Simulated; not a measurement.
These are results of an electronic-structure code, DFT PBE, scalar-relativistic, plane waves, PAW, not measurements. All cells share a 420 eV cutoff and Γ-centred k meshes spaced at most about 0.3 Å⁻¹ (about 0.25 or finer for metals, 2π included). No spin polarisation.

Temperature and zero-point effects are left out.

Two relaxed structures of BeHg:

A.

```xyz
2
Lattice="1.5770 0.9105 3.7811 -1.5770 0.9105 3.7811 0.0000 -1.8210 3.7811" Properties=species:S:1:pos:R:3 pbc="T T T"
Be    0.0000    0.0000    0.0000
Hg    0.0000    0.0000    5.6717
```

B.

```xyz
2
Lattice="3.6867 0.0000 0.0000 -1.8433 3.1928 0.0000 0.0000 0.0000 2.8640" Properties=species:S:1:pos:R:3 pbc="T T T"
Be    0.0000    0.0000    0.0000
Hg    0.0000    2.1285    1.4320
```

Question: Which would you expect to be lower, and how large is the difference?

Answer: B is lower, by 56 meV/atom. A has the CuPt (L1_1) type, space group R-3m (No. 166), 16.3 Å³/atom and no gap on its mesh; B has the tungsten carbide type, space group P-6m2 (No. 187), 16.9 Å³/atom and no gap. Counting all near atoms (those within 1.25 times the shortest distance at each site; a plus sign parts nearer from farther groups), A has Be 6+6, Hg 6+6 and B has Be 6+2, Hg 6+2. The lower one is the more open, so pressure narrows the difference. Even the lower one lies +0.50 eV/atom against the reference forms of the elements (uncorrected), so neither is stable at this level. Both come from invented guesses. The lowest form computed isn't among them: it has the CoSn type, space group P6/mmm (No. 191), 16.3 Å³/atom and lies 231 meV/atom below the best shown.

Spin–orbit coupling, which can matter for Hg, is left out. Cells relaxed within their symmetry can be saddle points. Some candidate types were left out of the draw beforehand, so a known form may be missing.
